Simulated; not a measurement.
Method: DFT PBE, scalar-relativistic, plane waves, PAW. All cells share a 420 eV cutoff and Γ-centred k meshes spaced about 0.3 Å⁻¹ or finer (0.25 for metals, 2π included). No spin polarisation.

A search over trial structures of ScGa3N2 gave this relaxed cell.

```
CELL_PARAMETERS angstrom
3.18285 0.00000 0.00000
-1.59142 2.75643 0.00000
0.00000 0.00000 9.05720
ATOMIC_POSITIONS crystal
Sc 0.00000 0.00000 0.00000
Ga 0.00000 0.00000 0.50000
Ga 0.66667 0.33333 0.27499
Ga 0.33333 0.66667 0.72501
N 0.33333 0.66667 0.14181
N 0.66667 0.33333 0.85819
```

Question: Does it survive phonon and random-displacement tests?

Answer: As far as tested, yes. The phonons on a 3×3×1 q mesh of the computed 6-atom cell show no imaginary mode. (Phonon run: 12×12×4 k mesh, Gaussian smearing of 0.10 eV.) After random moves of the atoms it relaxes back. The optical modes at Γ run from 71 to 522 cm⁻¹, and the highest mode on the mesh lies at 543 cm⁻¹. Around Sc lie 6 N at 2.24 Å, 6 Ga at 3.10 Å and 6 Sc at 3.18 Å; Ga on a site of symmetry -3m has 6 Ga at 2.74 Å and 6 Ga at 3.18 Å; Ga on a site of symmetry 3m is surrounded by 3 N at 2.20 Å, 3 Ga at 2.74 Å, 3 Sc at 3.10 Å and 6 Ga at 3.18 Å; N has 3 Ga at 2.20 Å and 3 Sc at 2.24 Å.

Phonons of metals hang on the k mesh and the smearing.

Wall-clock times, where recorded: PBE cell relaxation (6 atoms), 97 s on one thread; PBE phonon run, 24 min on 3 threads. They ran on Arm Neoverse N1. Launch command of the longer: `dft run input.yaml --threads 3 --pin off --max-ram 7680MiB --backend cpu --events-out ev --progress --plain --runs-dir out`. This isn't a like-for-like benchmark. The hosts were shared with other jobs. The program was a development build.
